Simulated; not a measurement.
Start of a relaxation of Si:

Space group Ccce:1 (No. 68). a = 5.502 Å, b = 5.908 Å, c = 7.922 Å, α = 90.00°, β = 90.00°, γ = 90.00°
| atom | site | symmetry | x | y | z |
| --- | --- | --- | --- | --- | --- |
| Si | 16i | 1 | 0.1956 | 0.9359 | 0.6212 |

The calculation used DFT PBE, scalar-relativistic, plane waves, PAW. Cutoff 420 eV, Gaussian smearing, Γ-centred meshes. Cell and atoms relax first on a coarse mesh and then on a finer one. In between, the cell is made exact in the group found at 0.06 Å. In metals the finer mesh still leaves noise of several meV/atom or more. The steps can't lower the symmetry of their start. No spin polarisation.

A guess keeps its type if space group and coordination stay and the shape of the cell changes little (axis ratios within about 15 %, angles within 6°); the volume may change.

Task: Does this structure survive the relaxation?

Result: It doesn't keep its type. The symmetry goes from Ccce (No. 68) to I4/mmm (No. 139), and the primitive cell from 8 to 2 atoms. The volume per atom grows by 9.6 %, from 16.1 to 17.6 Å³. The shortest distance goes from 2.06 Å (Si–Si) to 2.37 Å (Si–Si). Counting neighbours within 15 % of an atom's shortest distance, the start has Si 4 and the end Si 5. In detail, at the end around Si lie 5 Si at 2.37–2.50 Å.

```cif
data_structure
_symmetry_space_group_name_H-M 'I4/mmm'
_symmetry_Int_Tables_number 139
_cell_length_a 3.3770
_cell_length_b 3.3770
_cell_length_c 6.1882
_cell_angle_alpha 90.000
_cell_angle_beta 90.000
_cell_angle_gamma 90.000
_cell_volume 70.57
loop_
_atom_site_label
_atom_site_type_symbol
_atom_site_symmetry_multiplicity
_atom_site_Wyckoff_symbol
_atom_site_fract_x
_atom_site_fract_y
_atom_site_fract_z
_atom_site_occupancy
Si1 Si 4 e 0.50000 0.50000 0.30855 1
```

The last run used a 10×10×4 mesh (in the run's order of axes) for its 8-atom cell and Gaussian smearing of 0.10 eV. The end has Fmmm (No. 69) at a tolerance of 0.01 Å; the cell shown is made exact in the group found at 0.05 Å. A structure relaxed within its symmetry needn't be a true minimum. Another cell of Si relaxed alike, in P6_122, lies 135 meV/atom lower, so this cell isn't the stable form at this level.

Wall times, where recorded: PBE single point (8 atoms), 7.2 s; PBE cell relaxation (4 runs, 6 to 8 atoms), 57 s to 9.2 min each. They ran on one thread of Intel Xeon at 2.5 GHz (Skylake/Cascade Lake). Launch command: `dft run input.yaml --threads 1 --pin off --max-ram 2560MiB --backend cpu --events-out ev --progress --plain --runs-dir out`. This isn't a like-for-like benchmark. The hosts were shared with other jobs. The program was a development build.
